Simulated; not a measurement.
# Two states of Ni₂SbTe₂

```
CELL_PARAMETERS angstrom
5.91055 3.30039 -0.04548
-2.06828 3.47029 -0.00256
1.83504 3.32378 16.04194
ATOMIC_POSITIONS crystal
Ni 0.41337 0.38959 0.17137
Ni 0.92662 0.90612 0.15837
Ni 0.17207 0.18820 0.66739
Ni 0.65647 0.70342 0.66270
Ni 0.36661 0.32585 0.33628
Te 0.86758 0.85082 0.33679
Ni 0.08528 0.10983 0.83046
Ni 0.57054 0.58701 0.84096
Sb 0.05622 0.36193 0.24861
Sb 0.52185 0.90576 0.24706
Sb 0.44397 0.14083 0.75626
Sb 0.97824 0.59640 0.73964
Te 0.38621 0.67873 0.59165
Ni 0.84384 0.22118 0.57864
Te 0.26367 0.93209 0.08162
Te 0.81488 0.44703 0.08199
Te 0.20191 0.54350 0.90780
Te 0.69547 0.01136 0.91000
Te 0.11670 0.85716 0.42168
Te 0.63305 0.29252 0.40844
```

The numbers come from plane-wave PAW DFT: PBE, 420 eV, 3×5×2 Γ-centred k points, gaussian occupations (width 0.0275 eV). Nothing was relaxed.

State A: no moments (no spin polarisation). State B: Ni14 down (collinear spin).

Problem. Which state is lower, and how do they differ?

Solution. State B is lower by 1.5 meV an atom at zero smearing. So small a gap isn't resolved on this mesh where a state is a metal.

| state | free energy (meV/atom) | largest moment in a small sphere (μB) | net moment (μB/cell) | gap on mesh (eV) | pressure (GPa) | largest force (eV/Å) |
| --- | --- | --- | --- | --- | --- | --- |
| A | 1.4 | 0.00 | 0.00 | metal | 6.2 | 7.56 |
| B | 0.0 | 0.71 | 0.81 | metal | 6.3 | 7.55 |

Origin: a cell with a point defect, so it need not be a known compound. Caveats: the k mesh is coarse if the cell is a metal; atoms or cell far from equilibrium; no spin polarisation, so a magnetic state may lie lower.

Cost: of two timed runs behind this (inputs of 20 atoms), the shorter took 74 s of wall time and the longer 2.6 min, on 4 threads (processor not recorded). The program was a development build.
